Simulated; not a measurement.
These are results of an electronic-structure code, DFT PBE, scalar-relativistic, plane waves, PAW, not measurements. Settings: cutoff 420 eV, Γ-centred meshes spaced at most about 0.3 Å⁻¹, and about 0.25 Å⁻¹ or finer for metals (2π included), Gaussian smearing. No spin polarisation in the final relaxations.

Temperature and zero-point effects are left out.

Two forms of ZnSeS were relaxed alike.

A.

Space group P1 (No. 1). a = 3.933 Å, b = 5.257 Å, c = 6.688 Å, α = 110.08°, β = 90.04°, γ = 90.71°
| atom | site | symmetry | x | y | z |
| --- | --- | --- | --- | --- | --- |
| Zn | 1a | 1 | 0.0008 | 0.3386 | 0.3325 |
| Zn | 1a | 1 | 0.5003 | 0.8420 | 0.8291 |
| Se | 1a | 1 | 0.4973 | 0.9859 | 0.2517 |
| Se | 1a | 1 | 0.9971 | 0.4868 | 0.7524 |
| S | 1a | 1 | 0.0023 | 0.1734 | 0.9170 |
| S | 1a | 1 | 0.5022 | 0.6733 | 0.4172 |

B.

Space group P1 (No. 1). a = 4.022 Å, b = 5.247 Å, c = 8.079 Å, α = 103.95°, β = 96.56°, γ = 109.78°
| atom | site | symmetry | x | y | z |
| --- | --- | --- | --- | --- | --- |
| Zn | 1a | 1 | 0.5101 | 0.0288 | 0.9565 |
| Zn | 1a | 1 | 0.9650 | 0.5769 | 0.4408 |
| Se | 1a | 1 | 0.0110 | 0.5091 | 0.1371 |
| Se | 1a | 1 | 0.5256 | 0.9721 | 0.6481 |
| S | 1a | 1 | 0.0037 | 0.9098 | 0.0763 |
| S | 1a | 1 | 0.4844 | 0.5034 | 0.5746 |

Problem. Which form is favoured at zero pressure, and by what margin per atom?

Solution. B is lower, by 18 meV/atom. A has space group P1 (No. 1), 21.6 Å³/atom and no gap on its mesh; B has space group P1 (No. 1), 25.3 Å³/atom and a gap of 0.82 eV. Counting S or Se atoms around Zn (for each partner element, those within 1.25 times its shortest distance or 1.15 times the sum of covalent radii, where it is the nearest in units of that sum or under 1.3), A has Zn 6 and B has Zn 4. The lower one is the more open, so pressure narrows the difference. In A, Zn on its first site is surrounded by 3 S at 2.56–2.61 Å and 3 Se at 2.62–2.64 Å; around Se on its first site lie 1 S at 2.27 Å and 3 Zn at 2.62–2.66 Å; around S on its first site lie 1 Se at 2.27 Å and 3 Zn at 2.55–2.61 Å; 3 more sites not described. In B, around Zn on its first site lie 2 S at 2.31–2.44 Å and 2 Se at 2.45–2.58 Å; Se on its first site has 1 S at 2.28 Å, 1 Zn at 2.43 Å and 1 Zn at 2.58 Å; S on its first site has 1 Se at 2.28 Å and 2 Zn at 2.31–2.44 Å; 3 more sites not described. Both come from invented guesses.

Kohn–Sham gaps at this level usually fall short of measured ones.

Cost: of two of the runs behind this (PBE cell relaxation; inputs of 6 atoms), the shorter took 3.2 min of wall time and the longer 3.4 min, on one thread of Intel Xeon Gold 6455B (Sapphire Rapids). Launch command: `dft run input.yaml --threads 1 --pin off --max-ram 2560MiB --backend cpu --events-out ev --progress --plain --runs-dir out`. The hosts were shared, and the program was a development build.
